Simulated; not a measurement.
Molecular dynamics on a 1×1×1 supercell (4 atoms) of CuScO₂ (3R delafossite), relaxed with r2SCAN. Forces come from PBEsol in a plane-wave code: constant energy and volume (NVE), velocities drawn at 2200 K, steps of 3 fs. Computed, non-magnetic; the trajectory is short and the cell small, so nothing here is a converged average. The structure comes from a prototype and may be hypothetical.

```yaml
crystal:
  lattice:
    - [1.6079294805, 0.9283385184, 5.6768701751]
    - [-1.6079294805, 0.9283385184, 5.6768701751]
    - [0.0, -1.8566770368, 5.6768701751]
  atoms:
    - { symbol: Cu, position: [0.0, 0.0, 0.0] }
    - { symbol: Sc, position: [0.5, 0.5, 0.5] }
    - { symbol: O, position: [0.1069597852, 0.1069597852, 0.1069597852] }
    - { symbol: O, position: [0.8930402148, 0.8930402148, 0.8930402148] }
kpoints:
  mp_grid: { grid: [6, 6, 6] }
hamiltonian:
  xc: pbesol
scf:
  occupations: { method: fermi_dirac, width: 0.19 }
md:
  ensemble: nve
  temperature: 2200
  timestep: 3.0
  n_steps: 40
  initial_velocities: maxwell_boltzmann
  seed: 8385
```

Run as `dft run input.yaml --threads 4 --pin off --max-ram 3686MiB --backend cpu --events-out ev --progress --plain --runs-dir out`. Wall time 2.2 min on 4 threads of Arm Neoverse V1, with other jobs on the host; peak host memory 0.57 GiB.

```tsv
step	t (fs)	T (K)	free energy F from step 0 (meV/atom)	kinetic energy (meV/atom)	largest force (eV/Å)
0	0	2200	0.0	213.3	0.01
1	3	2086	11.3	202.3	0.90
2	6	1781	41.5	172.7	1.74
3	9	1388	80.5	134.5	2.41
4	12	1035	115.4	100.3	2.82
5	15	826	135.8	80.0	2.86
6	18	782	139.5	75.9	2.48
7	21	830	134.0	80.5	2.09
8	24	844	132.0	81.9	2.01
9	27	736	142.7	71.3	1.94
10	30	522	164.2	50.6	2.25
11	33	328	183.9	31.8	2.77
12	36	288	188.1	27.9	2.84
13	39	436	173.1	42.3	2.48
14	42	688	147.9	66.7	2.10
15	45	911	125.7	88.3	1.51
16	48	1016	115.4	98.5	1.28
17	51	995	117.9	96.5	1.57
18	54	914	126.5	88.6	2.04
19	57	874	130.9	84.7	2.48
20	60	958	122.8	92.9	2.59
21	63	1180	100.9	114.4	2.32
22	66	1475	71.5	143.0	1.74
23	69	1732	46.0	167.9	1.36
24	72	1849	34.2	179.3	1.39
25	75	1776	41.3	172.2	1.49
26	78	1522	66.4	147.5	1.96
27	81	1147	103.3	111.2	2.65
28	84	764	141.4	74.0	3.38
29	87	515	166.2	49.9	3.85
30	90	504	167.1	48.8	3.80
31	93	703	146.8	68.1	3.18
32	96	969	120.1	94.0	2.38
33	99	1165	100.9	113.0	1.97
34	102	1255	92.7	121.7	1.84
35	105	1292	89.6	125.3	2.16
36	108	1341	84.9	130.0	2.45
37	111	1418	77.2	137.5	2.52
38	114	1490	70.0	144.5	2.44
39	117	1512	67.7	146.5	2.31
40	120	1453	73.4	140.9	2.15
```

The temperature starts at 2200 K, is lowest at step 12 (288 K, 36 fs) and ends at 1453 K. The atoms start on their lattice sites with kinetic energy alone, so much of it first passes into potential energy. The conserved energy stays within 2.85 meV an atom. By the last step the atoms have moved 0.11 Å in the root mean square, the drift of the whole cell taken out, 0.17 Å at most.

Positions (Å) and forces (eV/Å) at step 40:
```
Cu  -0.064  -0.048   0.066     0.215  -0.007  -1.510
Sc   0.081   0.101   8.409    -0.526  -1.178   1.719
O    0.028   0.006   1.869     0.323   0.343  -1.063
O   -0.004  -0.098  15.199    -0.012   0.843   0.855
```
